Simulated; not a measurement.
GaBAs2 as one 8-atom ordering (R3m) on the zincblende lattice, relaxed with r2SCAN. The symmetry is R3m (No. 160, trigonal); conventional cell a = 3.696 Å, c = 36.708 Å, 18.09 Å³ an atom. B is surrounded by 4 As at 2.07–2.23 Å; Ga is surrounded by 4 As at 2.35–2.44 Å; Ga is surrounded by 4 As at 2.34–2.41 Å; As is surrounded by 4 B at 2.07–2.23 Å; As is surrounded by 3 B at 2.23 Å and 1 Ga at 2.44 Å; As is surrounded by 4 Ga at 2.35–2.41 Å; As is surrounded by 1 B at 2.07 Å and 3 Ga at 2.34 Å.

4 runs of a plane-wave code on this cell differ in the functional (and in the settings that go with it). Levels are in eV from each run's valence top; v1 is the last filled band, c1 the first empty one.

Run A, mean stress +0.2 GPa (compression positive):

| point | v2 | v1 | c1 | c2 |
| --- | --- | --- | --- | --- |
| Γ | 0.00 | 0.00 | 0.96 | 1.45 |
| T | -0.14 | -0.14 | 0.95 | 1.59 |
| H₂ | -3.49 | -3.17 | 2.32 | 2.56 |
| L | -2.43 | -1.89 | 1.21 | 1.95 |
| S₀ | -3.54 | -3.13 | 2.22 | 2.89 |
| F | -2.28 | -1.70 | 1.21 | 1.35 |

Run B, mean stress 0.0 GPa (compression positive):

| point | v2 | v1 | c1 | c2 |
| --- | --- | --- | --- | --- |
| Γ | 0.00 | 0.00 | 0.44 | 0.91 |
| T | -0.15 | -0.15 | 0.43 | 1.03 |
| H₂ | -3.38 | -3.07 | 1.90 | 2.16 |
| L | -2.32 | -1.82 | 0.78 | 1.53 |
| S₀ | -3.43 | -3.04 | 1.81 | 2.47 |
| F | -2.23 | -1.63 | 0.80 | 0.97 |

Run C, mean stress +2.5 GPa (compression positive):

| point | v2 | v1 | c1 | c2 |
| --- | --- | --- | --- | --- |
| Γ | 0.00 | 0.00 | 0.22 | 0.62 |
| T | -0.14 | -0.14 | 0.21 | 0.77 |
| H₂ | -3.26 | -2.97 | 1.59 | 1.86 |
| L | -2.24 | -1.74 | 0.54 | 1.24 |
| S₀ | -3.31 | -2.93 | 1.51 | 2.16 |
| F | -2.16 | -1.57 | 0.54 | 0.72 |

Run D, mean stress 0.0 GPa (compression positive):

| point | v2 | v1 | c1 | c2 |
| --- | --- | --- | --- | --- |
| Γ | 0.00 | 0.00 | 1.65 | 2.13 |
| T | -0.14 | -0.14 | 1.64 | 2.28 |
| H₂ | -3.53 | -3.20 | 2.99 | 3.24 |
| L | -2.47 | -1.92 | 1.90 | 2.64 |
| S₀ | -3.58 | -3.16 | 2.89 | 3.57 |
| F | -2.29 | -1.72 | 1.89 | 2.03 |

**Question.** Match the runs to PBE, r2SCAN, HSE06, PBE0.

**Answer.** A is HSE06, B is r2SCAN, C is PBE, D is PBE0. In order of the gap: PBE 0.21, r2SCAN 0.43, HSE06 0.95, PBE0 1.64 eV.

(Calculated; spin-unpolarised; the phase may be known or hypothetical.)

Spin-orbit coupling is left out.

The stress of a hybrid is loosely converged in these runs.

Wall times with 8 atoms in the input: PBE band structure, 32 s; r2SCAN single point, 45 s; r2SCAN relaxation, 2.6 min; PBE relaxation, 2.9 min; PBE0 single point, 6.5 min; HSE06 single point, 7.3 min. They ran on 4 threads of AMD EPYC (Zen 3). Launch command: `dft run input.yaml --threads 4 --pin off --max-ram 6451MiB --backend cpu --events-out ev --progress --plain --runs-dir out`. Each time covers all that its run computed. The hosts were shared with other jobs. The program was a development build.
